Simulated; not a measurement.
## Surface bands of Si(111)-(1x1)-Cl, top site, H below

Aim: the slab bands of Si(111)-(1x1)-Cl, top site, H below, with their weight on the outer layers.

Program: an electronic-structure code. Level of theory: plane-wave DFT, PBE, built-in PAW. Results are calculated unless marked as measured.

## Step 1: The starting structure

The cell holds 12 atoms: 1 H, 10 Si and 1 Cl. Cell: a = 3.840 Å, b = 3.840 Å, c = 34.954 Å, α = 90.0°, β = 90.0°, γ = 120.0°. Vacuum lies along c.

## Step 2: Relaxing the slab

The structure is relaxed first, because levels and dipoles at a surface follow the positions of the outer atoms.

Input file input.yaml:

```yaml
crystal:
  lattice:
    - [3.83958982, 0.0, 0.0]
    - [-1.91979491, 3.32518233, 0.0]
    - [0.0, 0.0, 34.9538008372]
  atoms:
    - { symbol: H, position: [0.0, 0.0, 0.2574827282] }
    - { symbol: Si, position: [0.0, 0.0, 0.3003965162] }
    - { symbol: Si, position: [0.66666667, 0.33333333, 0.322819056] }
    - { symbol: Si, position: [0.66666667, 0.33333333, 0.3900866754] }
    - { symbol: Si, position: [0.33333333, 0.66666667, 0.4125092152] }
    - { symbol: Si, position: [0.33333333, 0.66666667, 0.4797768346] }
    - { symbol: Si, position: [0.0, 0.0, 0.5021993744] }
    - { symbol: Si, position: [0.0, 0.0, 0.5694669938] }
    - { symbol: Si, position: [0.66666667, 0.33333333, 0.5918895336] }
    - { symbol: Si, position: [0.66666667, 0.33333333, 0.659157153] }
    - { symbol: Si, position: [0.33333333, 0.66666667, 0.6815796928] }
    - { symbol: Cl, position: [0.33333333, 0.66666667, 0.7425172718] }
kpoints:
  mp_grid: { grid: [12, 12, 1] }
hamiltonian:
  xc: pbe
scf:
  occupations: { method: fermi_dirac, width: 0.1 }
  convergence: { dr2_threshold: 1.0e-08 }
efield:
  axis: 3
  dipole_correction: true
  ramp_position: 0.97
  ramp_width: 0.06
relax:
  f_tol: 0.01
  max_steps: 60
  constraints: [{ sites: [1, 2, 3, 4] }]
output:
  write_potential: true
  write_density: true
  volumetric_format: npy
```

On the command line:

```bash
> dft run input.yaml --threads 2 --pin off --max-ram 3072MiB --backend cpu --events-out ev --progress --plain --runs-dir out
```

Numbers of over 12 decimals in the logs are rounded to 6 here.

The program printed:

```text
Engine: dft, x86_64-unknown-linux-gnu
Pseudopotentials: kind: paw
Pseudopotential: H, paw, valence charge 1, recommended cutoff 420 eV (normal), H.paw
Pseudopotential: Si, paw, valence charge 4, recommended cutoff 420 eV (normal), Si.paw
Pseudopotential: Cl, paw, valence charge 7, recommended cutoff 420 eV (normal), Cl.paw
Functional definition: PBE
  parameter kappa = 0.804
  parameter beta = 0.066725
  exchange = pbe_x(kappa = kappa, mu = beta*pi^2/3)
  correlation = pbe_c(beta = beta)
Crystal: 12 atoms, lattice volume = 446.267 Å³
Basis set: ecut = 420 eV, 8709 PW (Γ), exchange–correlation on 54×54×480 points (8 copies of the dense FFT grid, shifted against one another)
Bands: 36, of which v1, the nominal top of the filled ones, is band 24 counted from 1 (23 counted from 0)
Symmetry: 6 space group operations
Space group: P3m1 (ITA 156), of the structure as read, at distance tolerance 7.6e-5 Å
k-points: 19 of 144 (time reversal used)
Non-local potential: H, projectors of the file, l = 0: 2, l = 1: 1
Non-local potential: Si, projectors of the file, l = 0: 2, l = 1: 2, l = 2: 2
Non-local potential: Cl, projectors of the file, l = 0: 2, l = 1: 2, l = 2: 2
PAW form: soft (Blöchl's): semilocal exchange-correlation on the pseudo side does not see the compensation charge
PAW one-centre angular grid: H, 110 points (default); XC on 64 Gauss nodes
PAW one-centre angular grid: Si, 110 points (default); XC on 64 Gauss nodes
PAW one-centre angular grid: Cl, 110 points (default); XC on 64 Gauss nodes
Initial density: superposition of atomic densities (neutral atoms: chi_scale 0, normalization atom), corrected by the library's trained network
Initial wavefunctions: pseudopotential atomic-orbital guess
Functional: x = pbe(κ = 0.804, μ = 0.219515), c = pbe(β = 0.066725)
SCF iter   1: F=—  HF=-7454.708867 eV  |F-HF|=—  |Δ(HF+E_count)|=         —  Δρ=1.47e-3  dr2=9.52e-2  ethr=1.77e-3  p=-0.126 e·Å  D=-5.12e-2 V/Å  ΔV_dip=1.79 eV  dr2_dipole=1.12e-2  V_vac-E_F(+/−)=5.58/3.79 eV  ⟨swp⟩=11.1  Hψ=4620  notcnv=0
efield: sawtooth ramp at fractional position 0.9700 (set: `efield.ramp_position`, or a place that a band, a saddle search or an elastic batch's reference lends), width 0.0600; the density the first Hamiltonian is built on has a dipole p = -0.126 e·Å; the dipole correction subtracts the counter field D = -5.12e-2 V/Å, which shifts the + side's vacuum level by +1.79 eV against the − side's; the planar-averaged density in the ramp window peaks in size at 5.9e-6 e/Å³
preconditioner: auto → Resta (q_TF=auto, 1.881 Å⁻¹)  ε∞=3.1  [insulator: Δε(μ)=0.805 eV  Ē_g=8.374 eV  σ=0.100 eV  W_gap=0.96  n_scr=20 (ndim 8)  ℏωp=12.2 eV  f_vac=0.449  D(μ)=0.04/eV (n_scr^D=0)  ε∞_Penn≈3.1  vacuum switching on, ρ_ref=5.1e-3 e/Å³]
SCF iter   2: F=—  HF=-7454.699479 eV  |F-HF|=—  |Δ(HF+E_count)|=   9.39e-3  Δρ=7.76e-4  dr2=2.41e-2  ethr=1.98e-4  p=-0.088 e·Å  D=-3.56e-2 V/Å  ΔV_dip=1.24 eV  dr2_dipole=4.04e-3  V_vac-E_F(+/−)=5.65/4.41 eV  ⟨swp⟩=3.0  Hψ=1087  notcnv=0  defer=18
SCF iter   3: F=—  HF=-7454.697067 eV  |F-HF|=—  |Δ(HF+E_count)|=   2.41e-3  Δρ=3.90e-4  dr2=1.30e-3  ethr=5.03e-5  p=-0.103 e·Å  D=-4.20e-2 V/Å  ΔV_dip=1.47 eV  dr2_dipole=5.18e-4  V_vac-E_F(+/−)=5.67/4.20 eV  ⟨swp⟩=2.1  Hψ=744  notcnv=0  defer=18
SCF iter   4: F=—  HF=-7454.697307 eV  |F-HF|=—  |Δ(HF+E_count)|=   2.39e-4  Δρ=2.02e-4  dr2=7.20e-4  ethr=2.71e-6  p=-0.096 e·Å  D=-3.89e-2 V/Å  ΔV_dip=1.36 eV  dr2_dipole=1.47e-4  V_vac-E_F(+/−)=5.63/4.27 eV  ⟨swp⟩=2.3  Hψ=1120  notcnv=0  defer=18
SCF iter   5: F=—  HF=-7454.697374 eV  |F-HF|=—  |Δ(HF+E_count)|=   6.73e-5  Δρ=8.73e-5  dr2=7.42e-5  ethr=1.50e-6  p=-0.098 e·Å  D=-3.98e-2 V/Å  ΔV_dip=1.39 eV  dr2_dipole=2.38e-5  V_vac-E_F(+/−)=5.66/4.27 eV  ⟨swp⟩=1.5  Hψ=716  notcnv=0  defer=18
SCF iter   6: F=—  HF=-7454.697477 eV  |F-HF|=—  |Δ(HF+E_count)|=   1.03e-4  Δρ=3.26e-5  dr2=6.76e-6  ethr=1.55e-7  p=-0.097 e·Å  D=-3.92e-2 V/Å  ΔV_dip=1.37 eV  dr2_dipole=6.93e-9  V_vac-E_F(+/−)=5.65/4.28 eV  ⟨swp⟩=2.3  Hψ=1041  notcnv=0  defer=18
SCF iter   7: F=—  HF=-7454.697522 eV  |F-HF|=—  |Δ(HF+E_count)|=   4.48e-5  Δρ=1.10e-5  dr2=1.71e-6  ethr=1.41e-8  p=-0.097 e·Å  D=-3.92e-2 V/Å  ΔV_dip=1.37 eV  dr2_dipole=8.69e-8  V_vac-E_F(+/−)=5.65/4.28 eV  ⟨swp⟩=2.2  Hψ=1014  notcnv=0  defer=18
SCF iter   8: F=—  HF=-7454.697522 eV  |F-HF|=—  |Δ(HF+E_count)|=   3.84e-7  Δρ=3.61e-6  dr2=9.81e-8  ethr=3.57e-9  p=-0.096 e·Å  D=-3.91e-2 V/Å  ΔV_dip=1.37 eV  dr2_dipole=7.79e-10  V_vac-E_F(+/−)=5.65/4.28 eV  ⟨swp⟩=2.2  Hψ=952  notcnv=0  defer=18
SCF iter   9: F=—  HF=-7454.697522 eV  |F-HF|=—  |Δ(HF+E_count)|=   4.81e-8  Δρ=1.33e-6  dr2=1.13e-8  ethr=2.04e-10  p=-0.096 e·Å  D=-3.91e-2 V/Å  ΔV_dip=1.37 eV  dr2_dipole=3.98e-10  V_vac-E_F(+/−)=5.65/4.28 eV  ⟨swp⟩=2.1  Hψ=1061  notcnv=0  defer=18
SCF iter  10: F=-7454.697522 eV  HF=-7454.697522 eV  |F-HF|=2.72e-10  |Δ(HF+E_count)|=   5.94e-9  Δρ=4.04e-7  dr2=1.57e-9  ethr=2.08e-11  p=-0.096 e·Å  D=-3.91e-2 V/Å  ΔV_dip=1.37 eV  dr2_dipole=1.38e-11  V_vac-E_F(+/−)=5.65/4.28 eV  ⟨swp⟩=9.1  Hψ=4251  notcnv=0
SCF 1 converged in 10 iterations: F = -7454.697522 eV  dr2 = 1.57e-9
  greatest PAW one-centre occupation: 0.910 electrons in one spin orbital (limit 2), on the Cl atom at site 11 (counted from 0), in its partial waves of l = 0
relax step   1: F+E_penalty+E_count = -7454.69752216 eV  Δ(F+E_penalty+E_count) = +0.000e0 eV  max|allowed force component| = 8.538e-1 eV/Å  Δτ_max = 0.0000 Å  (10 SCF iters, accepted)
Initial density: handed on by an earlier stage of this run
Initial wavefunctions: those handed on with the density
iter 1 solved again at ethr=6.97e-5 eV; its pass at ethr=3.10e-3 eV (dr2=3.35e-2 eV) is discarded
SCF iter   1: F=—  HF=-7454.733256 eV  |F-HF|=—  |Δ(HF+E_count)|=         —  Δρ=2.91e-3  dr2=3.45e-2  ethr=6.97e-5  p=-0.096 e·Å  D=-3.91e-2 V/Å  ΔV_dip=1.37 eV  dr2_dipole=4.01e-4  V_vac-E_F(+/−)=5.62/4.25 eV  ⟨swp⟩=2.1  Hψ=2784  notcnv=0  defer=28
efield: sawtooth ramp at fractional position 0.9700 (set: `efield.ramp_position`, or a place that a band, a saddle search or an elastic batch's reference lends), width 0.0600; the density the first Hamiltonian is built on has a dipole p = -0.096 e·Å; the dipole correction subtracts the counter field D = -3.91e-2 V/Å, which shifts the + side's vacuum level by +1.37 eV against the − side's; the planar-averaged density in the ramp window peaks in size at 9.7e-7 e/Å³
[...]
SCF iter   6: F=—  HF=-7454.728750 eV  |F-HF|=—  |Δ(HF+E_count)|=   4.13e-5  Δρ=6.99e-6  dr2=2.72e-7  ethr=4.80e-9  p=-0.076 e·Å  D=-3.09e-2 V/Å  ΔV_dip=1.08 eV  dr2_dipole=8.33e-9  V_vac-E_F(+/−)=5.34/4.26 eV  ⟨swp⟩=2.1  Hψ=886  notcnv=0  defer=27
SCF iter   7: F=—  HF=-7454.728750 eV  |F-HF|=—  |Δ(HF+E_count)|=   1.67e-7  Δρ=1.89e-6  dr2=9.25e-8  ethr=5.66e-10  p=-0.076 e·Å  D=-3.09e-2 V/Å  ΔV_dip=1.08 eV  dr2_dipole=9.37e-12  V_vac-E_F(+/−)=5.34/4.26 eV  ⟨swp⟩=2.0  Hψ=1093  notcnv=0  defer=27
SCF iter   8: F=-7454.728750 eV  HF=-7454.728750 eV  |F-HF|=8.93e-10  |Δ(HF+E_count)|=   6.94e-9  Δρ=7.68e-7  dr2=5.80e-9  ethr=2.08e-11  p=-0.076 e·Å  D=-3.09e-2 V/Å  ΔV_dip=1.08 eV  dr2_dipole=4.30e-11  V_vac-E_F(+/−)=5.34/4.26 eV  ⟨swp⟩=8.0  Hψ=4565  notcnv=0
SCF 3 converged in 8 iterations: F = -7454.728750 eV  dr2 = 5.80e-9
relax step   3: F+E_penalty+E_count = -7454.72874984 eV  Δ(F+E_penalty+E_count) = -1.789e-3 eV  max|allowed force component| = 1.828e-2 eV/Å  Δτ_max = 0.0174 Å  (8 SCF iters, accepted)
SCF iter   1: F=—  HF=-7454.728720 eV  |F-HF|=—  |Δ(HF+E_count)|=         —  Δρ=3.65e-5  dr2=1.54e-5  ethr=1.85e-7  p=-0.076 e·Å  D=-3.09e-2 V/Å  ΔV_dip=1.08 eV  dr2_dipole=1.44e-6  V_vac-E_F(+/−)=5.34/4.26 eV  ⟨swp⟩=2.1  Hψ=1454  notcnv=0  defer=27
efield: sawtooth ramp at fractional position 0.9700 (set: `efield.ramp_position`, or a place that a band, a saddle search or an elastic batch's reference lends), width 0.0600; the density the first Hamiltonian is built on has a dipole p = -0.076 e·Å; the dipole correction subtracts the counter field D = -3.09e-2 V/Å, which shifts the + side's vacuum level by +1.08 eV against the − side's; the planar-averaged density in the ramp window peaks in size at 8.7e-7 e/Å³
preconditioner: auto → Resta (q_TF=auto, 1.881 Å⁻¹)  ε∞=3.1  [insulator: Δε(μ)=0.828 eV  Ē_g=8.426 eV  σ=0.100 eV  W_gap=0.97  n_scr=20 (ndim 8)  ℏωp=12.2 eV  f_vac=0.447  D(μ)=0.03/eV (n_scr^D=0)  ε∞_Penn≈3.1  vacuum switching on, ρ_ref=5.1e-3 e/Å³]
SCF iter   2: F=—  HF=-7454.728734 eV  |F-HF|=—  |Δ(HF+E_count)|=   1.46e-5  Δρ=2.01e-5  dr2=3.54e-6  ethr=3.21e-8  p=-0.077 e·Å  D=-3.11e-2 V/Å  ΔV_dip=1.09 eV  dr2_dipole=4.53e-7  V_vac-E_F(+/−)=5.35/4.26 eV  ⟨swp⟩=2.4  Hψ=1247  notcnv=0  defer=27
SCF iter   3: F=—  HF=-7454.728772 eV  |F-HF|=—  |Δ(HF+E_count)|=   3.71e-5  Δρ=9.94e-6  dr2=1.29e-6  ethr=7.37e-9  p=-0.077 e·Å  D=-3.10e-2 V/Å  ΔV_dip=1.08 eV  dr2_dipole=4.70e-7  V_vac-E_F(+/−)=5.35/4.26 eV  ⟨swp⟩=1.9  Hψ=808  notcnv=0  defer=27
SCF iter   4: F=—  HF=-7454.728771 eV  |F-HF|=—  |Δ(HF+E_count)|=   1.48e-7  Δρ=3.86e-6  dr2=3.37e-7  ethr=2.70e-9  p=-0.077 e·Å  D=-3.11e-2 V/Å  ΔV_dip=1.09 eV  dr2_dipole=1.16e-7  V_vac-E_F(+/−)=5.35/4.26 eV  ⟨swp⟩=1.5  Hψ=737  notcnv=0  defer=27
SCF iter   5: F=—  HF=-7454.728771 eV  |F-HF|=—  |Δ(HF+E_count)|=   2.81e-8  Δρ=1.67e-6  dr2=4.00e-8  ethr=7.01e-10  p=-0.077 e·Å  D=-3.11e-2 V/Å  ΔV_dip=1.09 eV  dr2_dipole=6.86e-9  V_vac-E_F(+/−)=5.35/4.26 eV  ⟨swp⟩=1.4  Hψ=716  notcnv=0  defer=27
SCF iter   6: F=-7454.728771 eV  HF=-7454.728771 eV  |F-HF|=6.20e-10  |Δ(HF+E_count)|=  3.64e-11  Δρ=7.42e-7  dr2=3.29e-9  ethr=2.08e-11  p=-0.077 e·Å  D=-3.11e-2 V/Å  ΔV_dip=1.09 eV  dr2_dipole=1.09e-11  V_vac-E_F(+/−)=5.35/4.26 eV  ⟨swp⟩=9.0  Hψ=4299  notcnv=0
SCF 4 converged in 6 iterations: F = -7454.728771 eV  dr2 = 3.29e-9
relax step   4: F+E_penalty+E_count = -7454.72877138 eV  Δ(F+E_penalty+E_count) = -2.154e-5 eV  max|allowed force component| = 2.824e-4 eV/Å  Δτ_max = 0.0008 Å  (6 SCF iters, accepted)
NSCF: frozen V_eff on 19 k-points
the band table was solved once a step of the walk had ended and its energy, with any forces and stress, was formed, with the checks that follow a solve (3881 applications of the Hamiltonian). They found nothing against the state; the energy, forces and stress were not computed again (output.eigenvalues in the input reference)
WARN: The output density's exchange-correlation potential varies sharply where the density is thin. Do not read a vacuum level from v_tot or v_xc, or from such a field of the output density. On a cell that repeats whose density bears no net charge and no dipole along the vacuum's axis use v_es (v_loc + v_h of the components); under efield.dipole_correction with no amplitude use v_es + v_field, which holds any externa [...]
SCF converged after 6 iterations
Free energy (F): -7454.728771 eV
Harris-Foulkes:  -7454.728771 eV  (|F-HF|=6.20e-10)
Internal energy: -7454.726833 eV  (E = F + TS)
E sigma→0 (E₀):  -7454.727802 eV
Entropy (-TS):   -0.001938 eV (-0.162 meV/atom)
Fermi energy:    0.812054 eV
Dipole field:    D = -0.031092 V/Å  (p = -0.076680 e·Å, saw-weighted, corrected)
Work function:   Φ+ = 5.3468 eV   Φ− = 4.2600 eV
Levels:          The Fermi level and band energies are counted from a zero that moves with the ramp; work functions are not
--- Per-component energies (eV) ---
  E_band       = -233.795113
  E_kinetic    = 577.628093
  E_local      = -21751.140233  (includes V_loc(G=0)·N_el)
  E_nonlocal   = 289.473236
  E_hartree    = 10635.585573
  E_xc         = -667.145160
  E_vxc        = -599.836419  (∫ρ·V_xc dr)
  E_paw        = -5787.719866  (= ΣΔE_a)
  E_vpaw       = -22.325687  (= ΣTr[D̂ρ^β])
  E_aug_tail   = -0.001071  (compensation charges beyond the density's cutoff)
  E_efield     = 0.001192  (sawtooth field / dipole correction)
  E_vefield    = 1.238311  (∫n·V_field dr)
  E_ewald      = 9248.591404
  E_smearing   = -0.001938  (= −TS)
  E_closure    = 0.000000  (closes the sum)
  Σ components = -7454.728771   (vs F -7454.728771, Δ=0.00e0)
--- Forces (eV/Å), atoms counted from 1 ---
  atom   1  H      0.00000000    -0.00000000    -0.00014926
  atom   2  Si     0.00000000     0.00000000     0.06899529
  atom   3  Si     0.00000000    -0.00000000    -0.18331734
  atom   4  Si     0.00000000     0.00000000    -0.02420475
  atom   5  Si    -0.00000000    -0.00000000     0.13857366
  atom   6  Si     0.00000000     0.00000000     0.00022577
  atom   7  Si     0.00000000    -0.00000000    -0.00020787
  atom   8  Si     0.00000000     0.00000000     0.00015960
  atom   9  Si     0.00000000    -0.00000000     0.00001524
  atom  10  Si     0.00000000     0.00000000     0.00017446
  atom  11  Si     0.00000000    -0.00000000     0.00002540
  atom  12  Cl    -0.00000000     0.00000000    -0.00028238
  max |Σ_I F_I| component: 7.81e-6 eV/Å
--- Band table (eV; the first three rows and the last of 19) ---
  k-point 0: bands = [... 20 lower, 0.2071, 0.2071, 0.4392, 0.4392, 2.0740, 2.1983, 2.4282, 2.7362, ... 8 higher]
  k-point 1: bands = [... 20 lower, -0.2500, -0.0913, 0.0948, 0.3403, 2.5277, 2.6211, 2.7953, 2.8737, ... 8 higher]
  k-point 2: bands = [... 20 lower, -0.5804, -0.4557, -0.1945, 0.0764, 2.2531, 2.4849, 2.6933, 3.0352, ... 8 higher]
  k-point 18: bands = [... 20 lower, -2.0306, -1.9497, -1.7813, -1.4886, 2.2187, 2.4509, 2.5699, 3.1696, ... 8 higher]
--- Relaxed structure (4 steps of the walk, 4 accepted, 0 SCFs on fresh bases) ---
  F+E_penalty+E_count = -7454.72877138 eV   max|allowed force component| = 2.824e-4 eV/Å
  atoms:
    - { symbol: H, position: [-1.4469084749924274e-19, 0, 0.257359] }
    - { symbol: Si, position: [0.0, 0.0, 0.3003965162] }
    - { symbol: Si, position: [0.666667, 0.333333, 0.322819] }
    - { symbol: Si, position: [0.666667, 0.333333, 0.390087] }
    - { symbol: Si, position: [0.333333, 0.666667, 0.4125092152] }
    - { symbol: Si, position: [0.333333, 0.666667, 0.480249] }
    - { symbol: Si, position: [1.1069688864056113e-18, 0, 0.503148] }
    - { symbol: Si, position: [1.602585365179391e-18, 0, 0.570840] }
    - { symbol: Si, position: [0.666667, 0.333333, 0.593752] }
    - { symbol: Si, position: [0.666667, 0.333333, 0.661520] }
    - { symbol: Si, position: [0.333333, 0.666667, 0.683916] }
    - { symbol: Cl, position: [0.333333, 0.666667, 0.743274] }
```

Run time: 58 s. Hardware: 2 threads of Intel Xeon 6975P-C (Granite Rapids), shared host; peak memory 0.76 GiB; 69 s of CPU time.

Relaxation path:

| step | energy less that of the first step (eV) | largest force component (eV/Å) |
| --- | --- | --- |
| 1 | 0.0000 | 0.8538 |
| 2 | -0.0294 | 0.2536 |
| 3 | -0.0312 | 0.0183 |
| 4 | -0.0312 | 0.0003 |

Forces are held to the 6 operations that the run works with; a distortion that breaks them can't arise in this run.

The atoms that moved most (Å):

| atom | dx | dy | dz | length |
| --- | --- | --- | --- | --- |
| Si10 | 0.000 | 0.000 | 0.083 | 0.083 |
| Si11 | 0.000 | 0.000 | 0.082 | 0.082 |
| Si9 | 0.000 | 0.000 | 0.065 | 0.065 |
| Si8 | 0.000 | 0.000 | 0.048 | 0.048 |
| Si7 | 0.000 | 0.000 | 0.033 | 0.033 |
| Cl12 | 0.000 | 0.000 | 0.026 | 0.026 |
| Si6 | 0.000 | 0.000 | 0.016 | 0.016 |

This step gave:

```yaml
energy_at_zero_smearing: -7454.7278 eV
dipole_along_the_normal: -0.07668 e·Å
step_between_the_vacuum_levels: 1.087 eV
```

The relaxation took 4 steps and lowered the energy by 0.031 eV; the largest force on the free atoms ends at 2.8e-4 eV/Å.

The gap is 0.83 eV.

(Part 1 of 2 ends here.)

[Logs are printed without paths, hosts, clocks, repeated set-up lines and the standing remarks that a program may print on its own settings, such as how far it seeks lower states.]

[Hosts, paths, dates, database ids (printed as entryN), source tags and the programs' standing remarks are cut or masked in the printed files.]

[Maps of the electrostatic potential energy from the program leave out the sawtooth potential of an applied field or a dipole correction, so their vacuum need not be flat; planar profiles and work functions include it.]
